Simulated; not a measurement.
Computed with an electronic-structure code, DFT PBE, scalar-relativistic, plane waves, PAW. Settings: cutoff 420 eV, Γ-centred meshes spaced at most about 0.3 Å⁻¹, and about 0.25 Å⁻¹ or finer for metals (2π included), Gaussian smearing. No spin polarisation.

These are static total energies at zero pressure.

Two relaxed structures of CuRh₅:

A.

```cif
data_structure
_symmetry_space_group_name_H-M 'P-3m1'
_symmetry_Int_Tables_number 164
_cell_length_a 2.7003
_cell_length_b 2.7003
_cell_length_c 26.1791
_cell_angle_alpha 90.000
_cell_angle_beta 90.000
_cell_angle_gamma 120.000
_cell_volume 165.31
loop_
_atom_site_label
_atom_site_type_symbol
_atom_site_symmetry_multiplicity
_atom_site_Wyckoff_symbol
_atom_site_fract_x
_atom_site_fract_y
_atom_site_fract_z
_atom_site_occupancy
Cu1 Cu 2 d 0.33333 0.66667 0.03829 1
Rh1 Rh 2 c 0.00000 0.00000 0.12008 1
Rh2 Rh 2 d 0.66667 0.33333 0.20406 1
Rh3 Rh 2 c 0.00000 0.00000 0.37307 1
Rh4 Rh 2 d 0.66667 0.33333 0.45770 1
Rh5 Rh 2 d 0.33333 0.66667 0.28848 1
```

B.

```cif
data_structure
_symmetry_space_group_name_H-M 'P-3m1'
_symmetry_Int_Tables_number 164
_cell_length_a 2.7008
_cell_length_b 2.7008
_cell_length_c 13.0946
_cell_angle_alpha 90.000
_cell_angle_beta 90.000
_cell_angle_gamma 120.000
_cell_volume 82.72
loop_
_atom_site_label
_atom_site_type_symbol
_atom_site_symmetry_multiplicity
_atom_site_Wyckoff_symbol
_atom_site_fract_x
_atom_site_fract_y
_atom_site_fract_z
_atom_site_occupancy
Cu1 Cu 1 a 0.00000 0.00000 0.00000 1
Rh1 Rh 2 d 0.66667 0.33333 0.83666 1
Rh2 Rh 2 d 0.33333 0.66667 0.66895 1
Rh3 Rh 1 b 0.00000 0.00000 0.50000 1
```

Task: Which form is favoured at zero pressure, and by what margin per atom?

Result: A is lower, by 9 meV/atom. A has Cu and Rh ordered on fcc sites, space group P-3m1 (No. 164), 13.8 Å³/atom and no gap on its mesh; B has Cu and Rh ordered on fcc sites, space group P-3m1 (No. 164), 13.8 Å³/atom and no gap. In A, around Cu lie 3 Cu at 2.54 Å, 3 Rh at 2.65 Å and 6 Cu at 2.70 Å; Rh on its first site has 3 Cu at 2.65 Å and 9 Rh at 2.70 Å; Rh on its second site is surrounded by 12 Rh at 2.70 Å; 3 more sites not described. In B, Cu is surrounded by 6 Rh at 2.65 Å and 6 Cu at 2.70 Å; Rh on a site of symmetry 3m is surrounded by 3 Cu at 2.65 Å and 9 Rh at 2.69–2.70 Å; Rh on a second site of symmetry 3m has 12 Rh at 2.69–2.71 Å; 1 more site not described. Both come from invented guesses.

For metals, differences of a few meV/atom aren't resolved. Cells relaxed within their symmetry can be saddle points.
